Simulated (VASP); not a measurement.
A run of VASP 6.6.1 is set up as follows.

File POSCAR:

```
Hf3N4
1.0
    0.0000000000      4.5084941700      4.5084941700
    4.5084941700      0.0000000000      4.5084941700
    4.5084941700      4.5084941700      0.0000000000
Hf N
6 8
Direct
    0.1250000000      0.1250000000      0.6250000000
    0.1250000000      0.1250000000      0.1250000000
    0.7500000000      0.7500000000      0.7500000000
    0.1250000000      0.6250000000      0.1250000000
    0.5000000000      0.5000000000      0.5000000000
    0.6250000000      0.1250000000      0.1250000000
    0.3674494178      0.3674494178      0.8976517466
    0.3674494178      0.8976517466      0.3674494178
    0.8976517466      0.3674494178      0.3674494178
    0.3674494178      0.3674494178      0.3674494178
    0.8825505822      0.8825505822      0.8825505822
    0.3523482534      0.8825505822      0.8825505822
    0.8825505822      0.8825505822      0.3523482534
    0.8825505822      0.3523482534      0.8825505822
```

Contents of INCAR.step1:

```
SYSTEM = Hf3N4
PREC = Accurate
ENCUT = 520
ISMEAR = -1
SIGMA = 0.02
LREAL = .FALSE.
LASPH = .TRUE.
NELM = 100
NBANDS = 63
GGA = PE
ALGO = Normal
EDIFF = 1E-4
LWAVE = .TRUE.
LCHARG = .FALSE.
```

The input INCAR.step2:

```
SYSTEM = Hf3N4
PREC = Accurate
ENCUT = 520
EDIFF = 1E-8
ISMEAR = -1
SIGMA = 0.02
LREAL = .FALSE.
LASPH = .TRUE.
NELM = 100
ALGO = Normal
ISIF = 2
LWAVE = .FALSE.
LCHARG = .FALSE.
METAGGA = R2SCAN
LMIXTAU = .TRUE.
LEFG = .TRUE.
NBANDS = 63
ISTART = 1
```

KPOINTS

```
Automatic mesh
0
G
  6 6 6
  0 0 0
```

Potentials or basis: VASP PAW PBE potentials, release 64 (Hf_pv, N).

The run is started by

```console
$ cat potpaw_PBE.64/Hf_pv/POTCAR potpaw_PBE.64/N/POTCAR > POTCAR
$ cp INCAR.step1 INCAR
$ mpirun -np 1 vasp_std > vasp.out
$ cp INCAR.step2 INCAR
$ mpirun -np 1 vasp_std > vasp.out
```

Estimate the largest force.

0.147 eV/Å.

Estimate the pressure.

-0.1 GPa.

Forces on the atoms (eV/Å):
```
Hf   0.000  0.000  0.000
Hf   0.000  0.000  0.000
Hf   0.000  0.000  0.000
Hf   0.000  0.000  0.000
Hf   0.000  0.000  0.000
Hf   0.000  0.000  0.000
N    0.085  0.085 -0.085
N    0.085 -0.085  0.085
N   -0.085  0.085  0.085
N   -0.085 -0.085 -0.085
N    0.085  0.085  0.085
N    0.085 -0.085 -0.085
N   -0.085 -0.085  0.085
N   -0.085  0.085 -0.085
```

Caveat: the PAW data sets were made with another functional, which shifts forces and pressure a little.

Cost: the VASP run behind this (14 atoms in its input) took 18 min (wall time) on one MPI rank of AMD EPYC 9R14 (Zen 4). The host was shared with other jobs.
